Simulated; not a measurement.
Computed with an electronic-structure code, DFT PBE, scalar-relativistic, plane waves, PAW. Cutoff 420 eV, Γ-centred meshes of about 0.25 Å⁻¹ or finer for metals and 0.3 Å⁻¹ for insulators (2π included), Gaussian smearing. Collinear spin where magnetic atoms keep a moment.

Temperature and zero-point effects are left out.

Two forms of Fe2PbO were relaxed alike.

A. (ferromagnetic moments up to 2.6 μB)

```xyz
4
Lattice="-1.8284 1.8284 4.6201 1.8284 -1.8284 4.6201 1.8284 1.8284 -4.6201" Properties=species:S:1:pos:R:3 pbc="T T T"
Fe    0.0000    0.0000    1.9211
Fe    0.0000    0.0000    7.3192
Pb    0.0000    0.0000    4.6201
O     0.0000    0.0000    0.0000
```

B. (ferromagnetic moments up to 2.2 μB)

```xyz
4
Lattice="3.7588 0.0000 0.0000 0.0000 3.7588 0.0000 0.0000 0.0000 4.5470" Properties=species:S:1:pos:R:3 pbc="T T T"
Fe    0.0000    1.8794    0.0000
Fe    1.8794    0.0000    0.0000
Pb    1.8794    1.8794    2.2735
O     0.0000    0.0000    0.0000
```

Question: Which is lower in energy, and by how much?

Answer: B is lower, by 136 meV/atom. A has space group I4/mmm (No. 139), 15.4 Å³/atom and no gap on its mesh; B has space group P4/mmm (No. 123), 16.1 Å³/atom and no gap. Counting Fe or Pb atoms around O (for each partner element, those within 1.25 times its shortest distance or 1.15 times the sum of covalent radii, where it is the nearest in units of that sum or under 1.3; a plus sign parts groups by distance over the sum of covalent radii), A has O 2+4 and B has O 4. The lower one is the more open, so pressure narrows the difference. Both come from trial cells of a structure search.

These runs have no spin–orbit coupling, which can matter for Pb. No Hubbard U is applied to the 3d shell of Fe. Another magnetic order may lie lower. B has imaginary phonons (to 26i cm⁻¹ on its k mesh, which matters in a metal), so it may be a saddle point. A kick in its own cell came back all the same. Other cells relaxed within their symmetry can be saddle points.

Wall-clock times, where recorded: PBE cell relaxation (2 runs, 4 atoms), 59 s to 2.2 min each on one thread; PBE phonon run, 10 min on 3 threads. They ran on AMD EPYC 9R45 (Zen 5). Launch command of the longest: `dft run input.yaml --threads 3 --pin off --max-ram 7680MiB --backend cpu --events-out ev --progress --plain --runs-dir out`. Each time covers all that its run computed. The hosts were shared with other jobs. The program was a development build.
